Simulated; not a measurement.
# SrFBr: the cell at several levels of theory

The task here is to estimate one member of a computed series from the others.

Code: an electronic-structure code. PAW datasets, plane waves, zero pressure. All values are calculated for a non-magnetic cell, which may be hypothetical.

## The cell

The sheet's in-plane cell has a = 3.544 Å, b = 3.544 Å (γ = 120.0°), and its outermost atoms lie 3.46 Å apart along the normal. Around Sr lie 3 Br at 2.68 Å and 3 F at 2.68 Å; around F lie 3 Sr at 2.68 Å; around Br lie 3 Sr at 2.68 Å.

As a file:

```cif
data_structure
_symmetry_space_group_name_H-M 'P 1'
_symmetry_Int_Tables_number 1
_cell_length_a 3.5443
_cell_length_b 3.5443
_cell_length_c 18.0000
_cell_angle_alpha 90.000
_cell_angle_beta 90.000
_cell_angle_gamma 120.000
_cell_volume 195.82
loop_
_atom_site_label
_atom_site_type_symbol
_atom_site_fract_x
_atom_site_fract_y
_atom_site_fract_z
_atom_site_occupancy
Sr1 Sr 0.33333 0.66667 0.50000 1
F1 F 0.66667 0.33333 0.59613 1
Br1 Br 0.66667 0.33333 0.40387 1
```
The sheet repeats along a and b alone.

The first run:

The input, input.yaml:

```yaml
crystal:
  lattice:
    - [3.54428298, 0.0, 0.0]
    - [-1.77214149, 3.0694390989, 0.0]
    - [0.0, 0.0, 18.0]
  atoms:
    - { symbol: Sr, position: [0.3333333333, 0.6666666667, 0.5] }
    - { symbol: F, position: [0.6666666667, 0.3333333333, 0.59612666] }
    - { symbol: Br, position: [0.6666666667, 0.3333333333, 0.40387334] }
  periodic: [true, true, false]
kpoints:
  mp_grid: { grid: [12, 12, 1] }
hamiltonian:
  xc: pbe
scf:
  occupations: { method: fermi_dirac, width: 0.02 }
relax:
  f_tol: 0.005
  cell: {}
output:
  write_density: true
  write_potential: true
  elf: true
  volumetric_format: npy
```

Command:

```console
> dft run input.yaml --threads 4 --pin off --max-ram 5529MiB --backend cpu --events-out ev --progress --plain --runs-dir out
```

Among the steps run: Relaxation with PBE; Relaxation with r2SCAN; Relaxation with PBEsol; LDA: cell and atoms; Relaxation with HSE06.

One of the session's tables, all rows but one given; the rest of the session is left out.

```
 level  a (Å)  area (Å²/atom)
   PBE  3.991           4.597
r2SCAN  3.962           4.532
PBEsol      ?               ?
   LDA  3.852           4.283
 HSE06  3.971           4.551
```

**Question.** Estimate the row for PBEsol.

As computed: a (Å): 3.920; area (Å²/atom): 4.437. In the column «a (Å)» it lies between LDA (3.852) and r2SCAN (3.962).

The first relaxation changed the area by +26.8 % from the start. LDA gives the smallest cell and PBE the largest; they differ by 7.3 % in area, a mean of 3.6 % in length. The meshes differ: PBE 12×12×1, r2SCAN 6×6×1, PBEsol 6×6×1, LDA 6×6×1, HSE06 6×6×1.

To keep in mind: Warnings in the runs' records: xc potential rough in thin density, slab cell height set.

Wall-clock times with 3 atoms in the input: PBEsol relaxation, 7 s; LDA relaxation, 9 s; r2SCAN relaxation, 24 s; PBE relaxation, 39 s; HSE06 relaxation, 6.3 min. They ran on 4 threads of Arm Neoverse V2. The times give a sense of scale, and aren't a controlled comparison. The hosts were shared, so the times are rough. The program was a development build.
